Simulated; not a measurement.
zincblende-structured HgP

Computed with an electronic-structure code (plane waves, PAW, 420 eV cutoff): PBEsol, scalar-relativistic, no spin polarisation, 10×10×10 k-mesh, Gaussian smearing of 0.05 eV; PAW files: the program's generated set soft_2.

```xyz
2
Lattice="0.0000 2.8883 2.8883 2.8883 0.0000 2.8883 2.8883 2.8883 0.0000" Properties=species:S:1:pos:R:3 pbc="T T T"
Hg    0.0000    0.0000    0.0000
P     1.4441    1.4441    1.4441
```

The cell came from substitution into a structure type; whether the compound takes it is for experiment to say.

The cell is relaxed to zero pressure at this level.

The cell has space group F-43m (read at 0.01 Å). In it the stress is 0.06, 0.06, 0.06, 0.00, 0.00, 0.00 GPa and the largest force component 0.000 eV/Å. Each change below starts from this cell, without further relaxation. Stress is in GPa, positive in compression, in the order xx, yy, zz, yz, xz, xy; energies are counted from the cell above and are free energies with the smearing's entropy, which match forces and stress in a metal.

Question: What happens when atom 1 (Hg) is moved by 0.12 Å along z?

Answer: The energy changes by 32.5 meV per cell, and the force on it along the shift is -0.559 eV/Å (−F/u = 4.66 eV/Å²). Stress: 0.51, 0.51, 0.36, 0.00, 0.00, 3.08.
```tsv
atom	Fx (eV/Å)	Fy	Fz
Hg1	0.000	0.000	-0.559
P2	0.000	0.000	0.559
```
In a harmonic crystal the energy would rise by −½F·u = ½ × 4.66 × 0.12² eV = 33.6 meV, close to the run's value; the rest is anharmonic or numerical.

Question: What stress follows from an engineering strain of 2 % in yz, atoms carried along?

Answer: 0.09, 0.10, 0.10, -1.13, 0.00, 0.00 GPa; the energy changes by 3.5 meV per cell.
```
atom  Fx (eV/Å)     Fy     Fz
 Hg1      0.153  0.000  0.000
  P2     -0.153  0.000  0.000
```
The change of the stress over the strain gives a clamped-atom stiffness of about 56 GPa for this component.
In a harmonic crystal the energy would rise by V(½Cε² − σ₀ε), with σ₀ the stress of the unstrained cell, = 3.4 meV, which matches.

Scalar-relativistic only: spin–orbit splittings of the heavy atoms' levels are missing. The cell is a metal with an odd number of electrons, and spin polarisation wasn't tried.

Timing: 3 timed runs behind this (PBEsol single point; inputs of 2 atoms) needed 5 to 5.5 s of wall time each, on 4 threads (processor not recorded). The program was a development build.
